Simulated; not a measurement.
## Stack of H-GaAs-Cl chair under Sb2Se3 quintuple layer, shifted by two thirds of the diagonal in a perpendicular field

What dipole does a perpendicular field induce in the stack of H-GaAs-Cl chair under Sb2Se3 quintuple layer, shifted by two thirds of the diagonal, and does the gap follow? A positive field points along +c.

Main program and level: unnamed code; plane-wave DFT, PBEsol-D3(BJ), built-in PAW.

This is a report of a sequence of runs, with most program output left out.

### 1. Starting point

The cell holds 9 atoms: 1 Cl, 1 As, 1 Ga, 1 H, 3 Se and 2 Sb. Its edges and angles: a = 4.023 Å, b = 4.023 Å, c = 59.843 Å, α = 90.0°, β = 90.0°, γ = 120.0°. Regions: layer 1: H-GaAs-Cl chair, 4 atoms (1 Cl, 1 As, 1 Ga and 1 H); layer 2: Sb2Se3 quintuple layer, 5 atoms (3 Se and 2 Sb). Vacuum lies along c.

### 2. Relaxation

The starting cell is a guess, so the in-plane lattice and the atoms are relaxed first, with the slab cut off from its images along the normal.

input.yaml

```yaml
crystal:
  lattice:
    - [4.02325, 0.0, 0.0]
    - [-2.011625, 3.4842367058, 0.0]
    - [0.0, 0.0, 59.8433333337]
  atoms:
    - { symbol: Cl, position: [0.6666666667, 0.3333333333, 0.3793237899] }
    - { symbol: As, position: [0.6666666667, 0.3333333333, 0.4162535509] }
    - { symbol: Ga, position: [0.3333333333, 0.6666666667, 0.4296774913] }
    - { symbol: H, position: [0.3333333333, 0.6666666667, 0.4552442489] }
    - { symbol: Se, position: [0.0, 0.0, 0.5003620565] }
    - { symbol: Sb, position: [0.3333333333, 0.6666666667, 0.52793405] }
    - { symbol: Se, position: [0.6666666667, 0.3333333333, 0.5605191333] }
    - { symbol: Sb, position: [0.0, 0.0, 0.5931042166] }
    - { symbol: Se, position: [0.3333333333, 0.6666666667, 0.6206762101] }
  periodic: [true, true, false]
kpoints:
  mp_grid: { grid: [12, 12, 1] }
hamiltonian:
  xc: pbesol
  dispersion: d3bj
scf:
  occupations: { method: fermi_dirac, width: 0.05 }
  convergence: { dr2_threshold: 1.0e-09 }
relax:
  f_tol: 0.004
  max_steps: 90
  cell: {}
output:
  write_potential: true
  write_density: true
  volumetric_format: npy
```

Started as:

```console
dft run input.yaml --threads 4 --pin off --max-ram 12288MiB --backend cpu --events-out ev --progress --plain --runs-dir out
```

Elapsed: 3.2 min, on 4 threads of AMD EPYC 9R14 (Zen 4), shared host; peak memory 2.1 GiB.

Relaxation path:

| step | energy less that of the first step (eV) | largest force component (eV/Å) | volume (Å³) |
| --- | --- | --- | --- |
| 1 | 0.0000 | 0.8963 | 838.88 |
| 2 | -0.1908 | 0.6005 | 822.91 |
| 3 | -0.2773 | 0.0652 | 813.45 |
| 4 | -0.3234 | 0.0925 | 808.51 |
| 5 | -0.3514 | 0.0427 | 810.62 |
| 6 | -0.3537 | 0.0201 | 815.12 |
| 7 | -0.3540 | 0.0084 | 815.85 |
| 8 | -0.3540 | 0.0018 | 815.53 |
| 9* | -0.3529 | 0.0018 | 815.53 |

Relaxation steps marked * repeat the geometry before them on a plane-wave basis chosen anew for their cell, so energy and pressure can jump there.

Forces are held to the 6 operations that the run works with; a distortion that breaks them can't arise in this run.

| cell as run | before | after | change |
| --- | --- | --- | --- |
| a (Å) | 4.023 | 3.967 | -1.4 % |
| b (Å) | 4.023 | 3.967 | -1.4 % |

The atoms that moved most (Å, along periodic axes as changes of fractional coordinates times the final cell, across vacuum about the mean position):

| atom | dx | dy | dz | length |
| --- | --- | --- | --- | --- |
| Se9 | 0.000 | 0.000 | -0.690 | 0.690 |
| Cl1 | 0.000 | 0.000 | 0.655 | 0.655 |
| H4 | 0.000 | 0.000 | 0.625 | 0.625 |
| As2 | 0.000 | 0.000 | 0.612 | 0.612 |
| Sb8 | 0.000 | 0.000 | -0.595 | 0.595 |
| Ga3 | 0.000 | 0.000 | 0.593 | 0.593 |
| Se7 | 0.000 | 0.000 | -0.498 | 0.498 |
| Sb6 | 0.000 | 0.000 | -0.400 | 0.400 |

Final coordinates:

```cif
data_structure
_symmetry_space_group_name_H-M 'P 1'
_symmetry_Int_Tables_number 1
_cell_length_a 3.9669
_cell_length_b 3.9669
_cell_length_c 59.8433
_cell_angle_alpha 90.000
_cell_angle_beta 90.000
_cell_angle_gamma 120.000
_cell_volume 815.53
loop_
_atom_site_label
_atom_site_type_symbol
_atom_site_fract_x
_atom_site_fract_y
_atom_site_fract_z
_atom_site_occupancy
Cl1 Cl 0.66667 0.33333 0.39027 1
As2 As 0.66667 0.33333 0.42647 1
Ga3 Ga 0.33333 0.66667 0.43958 1
H4 H 0.33333 0.66667 0.46569 1
Se5 Se 0.00000 0.00000 0.49532 1
Sb6 Sb 0.33333 0.66667 0.52126 1
Se7 Se 0.66667 0.33333 0.55219 1
Sb8 Sb 0.00000 0.00000 0.58316 1
Se9 Se 0.33333 0.66667 0.60915 1
```

This step gave:

```yaml
energy_at_zero_smearing: -38725.4758 eV
```

The lattice constant a goes from 4.023 to 3.967 Å.

### 3. Atoms held, field 0, start network

A sawtooth potential applies the field, turning back in the middle of the vacuum. With the dipole correction the typed value is the field outside the slab. The induced dipole is small, so the SCF threshold is tight.

The cell differs from the one that the last finished run ended in (c 59.843 → 31.098 Å).

input.yaml

```yaml
crystal:
  lattice:
    - [3.9668543802, 0.0, 0.0]
    - [-1.9834271901, 3.4353966664, 0.0]
    - [0.0, 0.0, 31.0980820779]
  atoms:
    - { symbol: Cl, position: [0.6666666667, 0.3333333333, 0.2894069151] }
    - { symbol: As, position: [0.6666666667, 0.3333333333, 0.3590703124] }
    - { symbol: Ga, position: [0.3333333333, 0.6666666667, 0.3842927293] }
    - { symbol: H, position: [0.3333333333, 0.6666666667, 0.4345300779] }
    - { symbol: Se, position: [0.0, 0.0, 0.4915574454] }
    - { symbol: Sb, position: [0.3333333333, 0.6666666667, 0.5414662012] }
    - { symbol: Se, position: [0.6666666667, 0.3333333333, 0.6009996987] }
    - { symbol: Sb, position: [0.0, 0.0, 0.6605850866] }
    - { symbol: Se, position: [0.3333333333, 0.6666666667, 0.7105930849] }
kpoints:
  mp_grid: { grid: [12, 12, 1] }
  band_path:
    path: [[0, 0, 0], [0.5, 0, 0], [0.33333333, 0.33333333, 0], [0, 0, 0]]
    npoints: 16
hamiltonian:
  xc: pbesol
  dispersion: d3bj
scf:
  occupations: { method: fermi_dirac, width: 0.02585 }
  convergence: { dr2_threshold: 1.0e-10 }
efield:
  axis: 3
  dipole_correction: true
  ramp_position: 0.97
  ramp_width: 0.06
  amplitude: 0
output:
  dos: { projected: true, e_range: [-6, 5] }
  bader: true
  write_potential: true
  write_density: true
  volumetric_format: npy
  elf: true
```

It took 39 s on 4 threads; peak memory 1.7 GiB; 2.5 min of CPU time.

Numbers from this step:

- dipole along the normal: 0.04172 e·Å
- gap along the path: 0.4633 eV
- smallest direct gap along the path: 0.5401 eV
- step between the vacuum levels: -0.5539 eV
- ionisation energy, upper face: 5.314 eV
- electron affinity, upper face: 4.851 eV
- ionisation energy, lower face: 5.868 eV
- gap, the smaller of path and mesh: 0.4633 eV

Running mean over a fixed 2.7 Å (it still follows the layers) of the planar mean; the ramp of the sawtooth is left out. Table of electron's electrostatic potential energy less the Fermi level by z:

| z (Å) | electron's electrostatic potential energy less the Fermi level (eV) |
| --- | --- |
| 4 | 5.62 |
| 5 | 5.62 |
| 6 | 5.61 |
| 7 | 5.26 |
| 8 | 2.70 |
| 9 | 1.17 |
| 10 | -0.907 |
| 11 | -2.41 |
| 12 | -2.48 |
| 13 | -0.0457 |
| 14 | 1.25 |
| 15 | -1.10 |
| 16 | -4.24 |
| 17 | -4.41 |
| 18 | -3.40 |
| 19 | -2.80 |
| 20 | -4.13 |
| 21 | -4.50 |
| 22 | -2.32 |
| 23 | 1.39 |
| 24 | 4.14 |
| 25 | 5.02 |
| 26 | 5.06 |
| 27 | 5.07 |

The density of states has structure finer than the step of the table below, so its rows give means over 0.25 eV, whole bins alone (the curve runs from -6 to 2.19 eV). Peaks (eV: height): -4.900: 11.0, -4.810: 15.3, -3.790: 10.1, -3.440: 26.6, -2.420: 24.1, -1.810: 17.1, 2.130: 15.0.

Density of states against energy, zero at the Fermi level of the run, which the smearing sets inside the gap; means over each step:

| energy (eV) | density of states (states/eV a cell) |
| --- | --- |
| -5.75 | 2.72 |
| -5.50 | 1.34 |
| -5.25 | 1.84 |
| -5.00 | 3.44 |
| -4.75 | 6.08 |
| -4.50 | 5.40 |
| -4.25 | 5.76 |
| -4.00 | 6.44 |
| -3.75 | 7.46 |
| -3.50 | 7.46 |
| -3.25 | 8.27 |
| -3.00 | 6.37 |
| -2.75 | 4.59 |
| -2.50 | 6.62 |
| -2.25 | 5.65 |
| -2.00 | 5.60 |
| -1.75 | 6.69 |
| -1.50 | 5.38 |
| -1.25 | 3.66 |
| -1.00 | 3.10 |
| -0.75 | 4.91 |
| -0.50 | 3.90 |
| -0.25 | 1.51 |
| 0.00 | 0 |
| 0.25 | 0.0248 |
| 0.50 | 0.139 |
| 0.75 | 0.569 |
| 1.00 | 2.47 |
| 1.25 | 3.64 |
| 1.50 | 6.99 |
| 1.75 | 3.67 |
| 2.00 | 6.57 |

Projected DOS per atom over height of the atomic layer and energy from the Fermi level. Layers: Cl As Ga H Se Sb Se Sb Se from below.

Ten even steps from '0' (0.00 states/eV) to '9' (2.05 states/eV), each cell a mean:
```
362034053
011036063
000025052
000012021
000000000
000000000
000010101
010042424
121021212
432020302
312150705
511141415
612141315
510042225
931053236
732143334
532143433
331033333
752022322
110011210
000001110
000012221
```
Columns: height of the atomic layer (Å) from 9 to 22.1 (not evenly spaced); rows upwards: energy from the Fermi level (eV) from -5.96 to 2.14.

Electronic bands along the path, in eV, zero at the Fermi level of the run, which the smearing sets inside the gap:

| point | band 54 | band 55 | band 56 | band 57 | band 58 | band 59 | band 60 | band 61 |
| --- | --- | --- | --- | --- | --- | --- | --- | --- |
| Γ | -1.24 | -0.45 | -0.32 | -0.32 | 0.22 | 1.19 | 1.19 | 1.23 |
| halfway | -1.59 | -1.51 | -0.99 | -0.36 | 0.92 | 1.80 | 1.96 | 2.19 |
| M | -1.91 | -1.82 | -1.42 | -0.99 | 0.78 | 1.73 | 1.87 | 2.03 |
| halfway | -2.22 | -1.82 | -1.49 | -0.59 | 1.44 | 1.50 | 2.16 | 2.37 |
| K | -2.48 | -2.15 | -1.03 | -0.78 | 1.27 | 2.17 | 2.29 | 2.45 |
| halfway | -1.68 | -1.38 | -0.85 | -0.63 | 1.43 | 1.67 | 2.16 | 2.20 |
| Γ | -1.24 | -0.45 | -0.32 | -0.32 | 0.22 | 1.19 | 1.19 | 1.23 |

Valence density in the ca plane at fractional y = 0.667, with atoms of Ga and H and Sb and Se within 0.2 Å of it. It is the smooth field of the valence electrons, not physical close to the nuclei.

Values in e/Å³, 6 rows by 16 columns, each cell a mean:
```
 0  0  0  0  0  0  0  0  0  0  0  0  0  0  0  0
 0  0  0  0  0  0  0  0  0  0  0  0  0  0  0  0
 0  0  0  0  0  0  0  1  0  0  0  0  1  0  0  0
 0  0  0  0  0  0  1 14  1  0  0  1 10  1  0  0
 0  0  0  0  0  0  0  8  1  0  0  1  6  0  0  0
 0  0  0  0  0  0  0  0  0  0  0  0  0  0  0  0
```
Columns run along c (16.0 Å, from fractional 0.15 to 0.67 of the cell), rows up along a (4.0 Å). Atoms in or near the plane, at fractional coordinates: Ga at (0.38, 0.33), H at (0.43, 0.33), Sb at (0.54, 0.33).

ELF in the ca plane at fractional y = 0.667, with atoms of Ga and H and Sb and Se within 0.2 Å of it. It is the smooth field of the valence electrons, not physical close to the nuclei.

Values in units of 1e-1, 6 rows by 16 columns, each cell a mean:
```
0.0 0.0 0.3 4.7 7.9 3.1 5.6 4.8 0.6 2.0 6.7 5.1 1.6 4.5 6.2 3.8
0.0 0.0 0.3 4.2 7.3 2.7 5.6 4.8 1.0 1.6 6.1 4.9 2.2 4.2 5.7 3.5
0.0 0.0 0.1 1.4 3.1 0.9 4.1 3.0 5.0 3.3 2.4 3.6 3.4 3.3 2.5 1.6
0.0 0.0 0.0 0.1 0.1 0.4 2.5 0.8 6.7 8.0 0.9 2.6 0.5 3.5 0.6 0.7
0.0 0.0 0.0 0.1 0.4 0.4 2.7 1.3 6.6 7.0 1.1 2.9 1.3 3.5 0.8 0.8
0.0 0.0 0.1 2.2 4.7 1.3 4.9 3.6 3.6 2.0 3.6 4.0 3.5 3.3 3.5 2.2
```
Columns run along c (16.0 Å, from fractional 0.15 to 0.67 of the cell), rows up along a (4.0 Å). Atoms in or near the plane, at fractional coordinates: Ga at (0.38, 0.33), H at (0.43, 0.33), Sb at (0.54, 0.33).

Electrostatic potential energy in the ca plane at fractional y = 0.667, with atoms of Ga and H and Sb and Se within 0.2 Å of it. With pseudopotentials it is smooth inside the atoms' cores, unlike the true potential.

Ten even steps from '0' (-26 eV) to '9' (7 eV), each cell a mean:
```
99999999999877788999999877888888887887666789
99999998899877788999998877888898877787656789
99999999999887788999999888888888888887767888
99999999999888777899999988875568888888878877
99999999999986323688999988620025889999888632
99999999999873111264489987300002789999987335
99999999999872111240079987200001689999986246
99999999999874111365689987400002789999987324
99999999999987434689999988631136889998888642
99999999999888777899999888876678888888777887
```
Columns run along c (16.0 Å, from fractional 0.21 to 0.72 of the cell; values clipped at the 3rd and 97th percentile), rows up along a (4.0 Å). Atoms in or near the plane, at fractional coordinates: Ga at (0.38, 0.33), H at (0.43, 0.33), Sb at (0.54, 0.33), Se at (0.71, 0.33).

The gap is 0.46 eV, with the valence edge 5.31 eV and the conduction edge 4.85 eV under the upper vacuum level. Spin-orbit coupling, left out in this run, matters for the bands of elements this heavy.

### 4. Single point, field 0.1 V/Å

input.yaml, as its differences from that of step 3:

```diff
@@ -29,8 +29,6 @@
   dipole_correction: true
-  ramp_position: 0.97
-  ramp_width: 0.06
-  amplitude: 0
+  ramp_position: 0.9646
+  ramp_width: 0.0765
+  amplitude: 0.1
 output:
-  dos: { projected: true, e_range: [-6, 5] }
-  bader: true
   write_potential: true
@@ -38,2 +36 @@
   volumetric_format: npy
-  elf: true
```

It took 24 s on 4 threads; peak memory 1.5 GiB; 92 s of CPU time.

The dipole is 0.145 e·Å, 0.104 e·Å from its value without field, and the gap 0.468 eV.

### 5. Single point, field -0.1 V/Å

input.yaml, as its differences from that of step 4:

```diff
@@ -31,3 +31,3 @@
   ramp_width: 0.0765
-  amplitude: 0.1
+  amplitude: -0.1
 output:
```

The job ended after 24 s (4 threads; peak memory 1.5 GiB; 93 s of CPU time).

The dipole is -0.0619 e·Å, -0.104 e·Å from its value without field, and the gap 0.456 eV.

### 6. Single point, field 0.5 V/Å

input.yaml, as its differences from that of step 5:

```diff
@@ -29,5 +29,5 @@
   dipole_correction: true
-  ramp_position: 0.9646
-  ramp_width: 0.0765
-  amplitude: -0.1
+  ramp_position: 0.9121
+  ramp_width: 0.1816
+  amplitude: 0.5
 output:
```

Elapsed: 24 s, on 4 threads; peak memory 1.5 GiB.

The dipole is 0.559 e·Å, 0.518 e·Å from its value without field, and the gap 0.474 eV.

### 7. Atoms held, field -0.3 V/Å

input.yaml, as its differences from that of step 6:

```diff
@@ -29,6 +29,8 @@
   dipole_correction: true
-  ramp_position: 0.9121
-  ramp_width: 0.1816
-  amplitude: 0.5
+  ramp_position: 0.9623
+  ramp_width: 0.0811
+  amplitude: -0.3
 output:
+  dos: { projected: true, e_range: [-6, 5] }
+  bader: true
   write_potential: true
@@ -36 +38,2 @@
   volumetric_format: npy
+  elf: true
```

Wall time 40 s (4 threads); peak memory 1.6 GiB.

The dipole is -0.270 e·Å, -0.311 e·Å from its value without field, and the gap 0.292 eV.

### 8. Response, atoms held

This step: plane-wave DFT, PBEsol-D3(BJ), built-in PAW; response to a field along the normal, atoms held.

The dipoles give the slope, and the difference of two potentials shows where the field is screened.

Numbers from this step:

- equivalent conductor thickness p/(ε₀AE): 13.75 Å
- distance between the outer atoms: 13.10 Å

Table of dipole of the cell by applied field:

| applied field (V/Å) | dipole of the cell (e·Å) |
| --- | --- |
| -0.300 | -0.270 |
| -0.100 | -0.0619 |
| 0.000 | 0.0417 |
| 0.100 | 0.145 |
| 0.500 | 0.559 |

Local field over the applied field, running mean. From the potentials at -0.1 and 0.1 V/Å; running mean over 2.5 Å. Table of local field over applied field by z:

| z (Å) | local field over applied field |
| --- | --- |
| 4.5 | 1.000 |
| 5.0 | 0.999 |
| 5.5 | 0.998 |
| 6.0 | 0.991 |
| 6.5 | 0.968 |
| 7.0 | 0.900 |
| 7.5 | 0.766 |
| 8.0 | 0.601 |
| 8.5 | 0.442 |
| 9.0 | 0.303 |
| 9.5 | 0.212 |
| 10.0 | 0.163 |
| 10.5 | 0.128 |
| 11.0 | 0.113 |
| 11.5 | 0.119 |
| 12.0 | 0.122 |
| 12.5 | 0.159 |
| 13.0 | 0.224 |
| 13.5 | 0.254 |
| 14.0 | 0.234 |
| 14.5 | 0.196 |
| 15.0 | 0.142 |
| 15.5 | 0.0786 |
| 16.0 | 0.0354 |
| 16.5 | 0.0176 |
| 17.0 | 0.0150 |
| 17.5 | 0.0198 |
| 18.0 | 0.0240 |
| 18.5 | 0.0242 |
| 19.0 | 0.0249 |
| 19.5 | 0.0245 |
| 20.0 | 0.0182 |
| 20.5 | 0.0141 |
| 21.0 | 0.0214 |
| 21.5 | 0.0509 |
| 22.0 | 0.129 |
| 22.5 | 0.270 |
| 23.0 | 0.445 |
| 23.5 | 0.623 |
| 24.0 | 0.783 |
| 24.5 | 0.900 |
| 25.0 | 0.960 |
| 25.5 | 0.986 |
| 26.0 | 0.995 |
| 26.5 | 0.998 |

The induced electron density oscillates, so the rows of the table below give means over windows of 1 Å about each position, cut where the curve ends. Its maxima inside the range that stand out by 2 % of the span (Å: e/Å³ per V/Å): 8.4: 0.00418, 9.5: 3.2e-4, 10.9: 0.00227, 12.8: 3.0e-4, 14.5: 0.00151, 18.4: 9.7e-5, 20.7: 5.5e-4. Its minima: 9.1: -4.8e-4, 10.1: -7.7e-4, 12.1: -0.00215, 13.5: -0.00108, 16.7: -4.2e-4, 19.0: -8.7e-5, 23.0: -0.00342.

Electrons, planar mean, per unit field. The induced electron density by z; means over each step:

| z (Å) | induced electron density (e/Å³ per V/Å) |
| --- | --- |
| 5 | 2.7e-6 |
| 6 | 4.3e-5 |
| 7 | 5.6e-4 |
| 8 | 0.00318 |
| 9 | 8.1e-4 |
| 10 | -3.1e-4 |
| 11 | 0.00135 |
| 12 | -0.00138 |
| 13 | -1.8e-4 |
| 14 | 1.1e-4 |
| 15 | 0.00114 |
| 16 | 2.2e-4 |
| 17 | -1.8e-4 |
| 18 | 6.1e-5 |
| 19 | -4.6e-5 |
| 20 | 4.0e-6 |
| 21 | 1.6e-4 |
| 22 | -9.8e-4 |
| 23 | -0.00291 |
| 24 | -0.00141 |
| 25 | -2.2e-4 |
| 26 | -2.6e-5 |

The smaller of the gaps on the path and on the k-mesh, counted as 0 under 0.03 eV. Gap against applied field:

| applied field (V/Å) | gap (eV) |
| --- | --- |
| -0.300 | 0.292 |
| -0.100 | 0.456 |
| 0.000 | 0.463 |
| 0.100 | 0.468 |
| 0.500 | 0.474 |

By hand: between -0.1 and 0.1 V/Å the dipole changes by 0.2072 e·Å, a slope of 1.036 e·Å²/V. A perfect conductor of thickness t has p = ε₀AEt, so t = 180.95 × 1.036 / 13.628 = 13.75 Å (e/ε₀ = 180.95 V·Å, A in Å²).

The induced dipole is that of a conductor 13.75 Å thick.

### 9. Field on, atoms free, field 0.1 V/Å

This step: plane-wave DFT, PBEsol-D3(BJ), built-in PAW.

Now the atoms may follow the field. A weak field makes forces of meV/Å to tens of meV/Å, so the force tolerance is set well below the usual one.

input.yaml, as its differences from that of step 7:

```diff
@@ -17,5 +17,2 @@
   mp_grid: { grid: [12, 12, 1] }
-  band_path:
-    path: [[0, 0, 0], [0.5, 0, 0], [0.33333333, 0.33333333, 0], [0, 0, 0]]
-    npoints: 16
 hamiltonian:
@@ -29,8 +26,9 @@
   dipole_correction: true
-  ramp_position: 0.9623
-  ramp_width: 0.0811
-  amplitude: -0.3
+  ramp_position: 0.9646
+  ramp_width: 0.0765
+  amplitude: 0.1
+relax:
+  f_tol: 0.001
+  max_steps: 60
 output:
-  dos: { projected: true, e_range: [-6, 5] }
-  bader: true
   write_potential: true
@@ -38,2 +36 @@
   volumetric_format: npy
-  elf: true
```

Run time: 31 s. Hardware: 4 threads; peak memory 1.3 GiB.

Hardly anything moved in the relaxation; the energy changed by under 0.2 meV an atom.

This step gave:

| Quantity | Value |
| --- | --- |
| dipole along the normal | 0.1468 e·Å |

The relaxation took 4 steps and lowered the energy by 7.6e-5 eV; the largest force on the free atoms ends at 4.5e-4 eV/Å.

The dipole is 0.147 e·Å, 0.105 e·Å from its value without field, and the gap on the mesh 0.488 eV.

### 10. Relaxing in the field, field -0.1 V/Å

The opposite sign, again from the field-free geometry; the difference of the two cancels what relaxes without a field.

input.yaml, as its differences from that of step 9:

```diff
@@ -28,3 +28,3 @@
   ramp_width: 0.0765
-  amplitude: 0.1
+  amplitude: -0.1
 relax:
```

Run time: 32 s. Hardware: 4 threads; peak memory 1.3 GiB; 2 min of CPU time.

Hardly anything moved in the relaxation; the energy changed by under 0.2 meV an atom.

This step gave:

- dipole along the normal: -0.06349 e·Å

The relaxation took 4 steps and lowered the energy by 8.1e-5 eV; the largest force on the free atoms ends at 4.0e-4 eV/Å.

The dipole is -0.0635 e·Å, -0.105 e·Å from its value without field, and the gap on the mesh 0.464 eV.

[end of part 1 of 2]

[Logs are printed without paths, hosts, clocks, repeated set-up lines and the standing remarks that a program may print on its own settings, such as how far it seeks lower states.]

[Hosts, paths, dates, database ids (printed as entryN), source tags and the programs' standing remarks are cut or masked in the printed files.]

[Maps of the electrostatic potential energy from the program leave out the sawtooth potential of an applied field or a dipole correction, so their vacuum need not be flat; planar profiles and work functions include it.]

[The density of states shown here was stored with 400 of the rows of the run's finer table, so its peaks can read low, often by over a quarter, or be missed, and its means over a window can be off by a tenth or more.]
